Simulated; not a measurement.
Two states of NiF2

```
CELL_PARAMETERS angstrom
4.77385 0.00000 0.00000
0.00000 4.77385 0.00000
0.00000 0.00000 3.13810
ATOMIC_POSITIONS crystal
Ni 0.00000 0.00000 0.00000
Ni 0.50000 0.50000 0.50000
F 0.30400 0.30400 0.00000
F 0.69600 0.69600 0.00000
F 0.80400 0.19600 0.50000
F 0.19600 0.80400 0.50000
```

Level: PBE; 420 eV; 5×5×8 Γ-centred mesh; fermi-dirac occupations (width 0.1 eV); the program, fixed geometry.

State A: Ni1 up, Ni2 up (collinear spin). State B: Ni1 up, Ni2 down (collinear spin).

Task: Compare the two self-consistent states.

Result: State B is lower by 18.3 meV an atom at zero smearing.

| state | free energy (meV/atom) | largest moment in a small sphere (μB) | net moment (μB/cell) | gap on mesh (eV) | pressure (GPa) | largest force (eV/Å) |
| --- | --- | --- | --- | --- | --- | --- |
| A | 18.1 | 1.68 | 4.00 | 0.78 | -3.1 | 0.07 |
| B | 0.0 | 1.62 | 0.00 | 1.35 | -3.7 | 0.03 |

Origin: a known structure type with other elements, at an estimated volume, so it need not be a known compound. Caveats: gaps of Fe, Co and Ni magnets come out low on these datasets; an odd or shifted mesh can miss the band edges, so this level's true gap may be smaller.

Run times: of two timed runs behind this (inputs of 6 atoms), the shorter needed 48 s of wall time and the longer 56 s, on one thread (processor not recorded). Launch command: `dft run input.yaml --threads 1 --pin off --max-ram 2560MiB --backend cpu --events-out ev --progress --plain --runs-dir out`. The program was a development build.
